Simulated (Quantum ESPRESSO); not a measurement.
CrN in Quantum ESPRESSO: the effect of magnetic state

Crystal: CrN.

```xyz
2
Lattice="2.8962 0.0000 0.0000 -1.4481 2.5082 0.0000 0.0000 0.0000 2.8266" Properties=species:S:1:pos:R:3 pbc="T T T"
Cr    0.0000    0.0000    0.0000
N     1.4481    0.8361    1.4133
```

The cell comes from a database or a generator and needn't be the stable form of this composition.

Alike in all runs:

| Property | Result |
| --- | --- |
| Program | Quantum ESPRESSO 7.5 |
| Task | single point |
| Functional | PBEsol |
| Potentials or basis | GBRV 1.5 PBEsol |
| Cutoff | 612 eV |
| Density cutoff | 4898 eV |
| k mesh | 7 × 7 × 7 |
| Occupations | gaussian, width 0.05 eV |
| Hubbard terms | Cr d U = 3 eV |

```csv
magnetic state,spin,starting moments,fixed moment,pressure (GPa)
nm,no spin polarisation,-,-,-58.0
nm_spin,"collinear spin, zero start","[0.0, 0.0] μB",0 μB,-58.0
fm,"collinear spin, ferromagnetic start","[3.0, 0.0] μB",-,?
```

**Question.** What does the run with magnetic state fm give?

**Answer.** Pressure -14.2 GPa.

Caveats: the pressure on the cell as given is tens of GPa (some runs); U without spin polarisation on a metal has little footing (some runs); the total moment is fixed, so each spin has its own Fermi level (some runs); a cell with one magnetic atom can't hold antiferromagnetic order, which such compounds often take (some runs).

Cost: 3 timed runs behind this (PBEsol+U single point; inputs of 2 atoms) took 9.3 to 21 s of wall time each, on 2 MPI ranks of Intel Xeon at 2.7 GHz. Launch command of the longest: `OMP_NUM_THREADS=1 mpirun -n 2 pw.x -nk 2 -in pw.in > pw.out`. The hosts were shared with other jobs.
